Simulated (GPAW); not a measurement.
TiSi2:

```xyz
3
Lattice="4.3746 0.0000 0.0000 -2.1873 3.7885 0.0000 0.0000 0.0000 2.5610" Properties=species:S:1:pos:R:3 pbc="T T T"
Ti    0.0000    0.0000    0.0000
Si    0.0000    2.5257    1.2805
Si    2.1873    1.2628    1.2805
```

The cell was built by a generator and needn't be a form met in nature.

| Property | Result |
| --- | --- |
| Program | GPAW 26.7.0 |
| Task | relaxation of cell and atoms |
| Functional | PBE |
| Dispersion | D3(BJ) |
| Potentials or basis | GPAW PAW data sets (gpaw-data 1.2.1) |
| Cutoff | 600 eV |
| Basis | pw |
| k mesh | 6 × 6 × 9 |
| Occupations | fermi-dirac, width 0.05 eV |
| Spin | no spin polarisation |

At the start: pressure -5.7 GPa; volume 14.15 Å³/atom.

**Question.** How do energy, volume and symmetry change on relaxing?

**Answer.** Over 7 steps the energy falls by 11.3 meV/atom and the volume is 13.53 Å³/atom (-4.4 %); space group P6/mmm (No. 191, to 0.05 Å).

The path:
| step | energy change (eV) | largest force (eV/Å) | pressure (GPa) | volume (Å³) |
| --- | --- | --- | --- | --- |
| 1 | 0.0000 | 0.0000 | -5.68 | 42.45 |
| 2 | -0.0097 | 0.0000 | -4.84 | 42.14 |
| 3 | -0.0326 | 0.0000 | 0.55 | 40.43 |
| 4 | -0.0331 | 0.0000 | 0.17 | 40.54 |
| 5 | -0.0336 | 0.0000 | -0.07 | 40.60 |
| 6 | -0.0339 | 0.0000 | -0.19 | 40.63 |
| 7 | -0.0340 | 0.0000 | -0.08 | 40.59 |

Final structure:
```
CELL_PARAMETERS angstrom
4.28955 0.00000 0.00000
-2.14477 3.71486 0.00000
0.00000 0.00000 2.54739
ATOMIC_POSITIONS crystal
Ti 0.00000 0.00000 0.00000
Si 0.33333 0.66667 0.50000
Si 0.66667 0.33333 0.50000
```

Caveat: the real-space grid changes only in steps as the cell moves; pairwise dispersion overbinds metals, which lowers pressure and volume.

The PBE+D3(BJ) cell relaxation behind this (3 atoms in its input) needed 1.8 min of wall time on one thread of Intel Xeon Platinum 8488C (Sapphire Rapids). The host was shared with other jobs, which can slow a run.
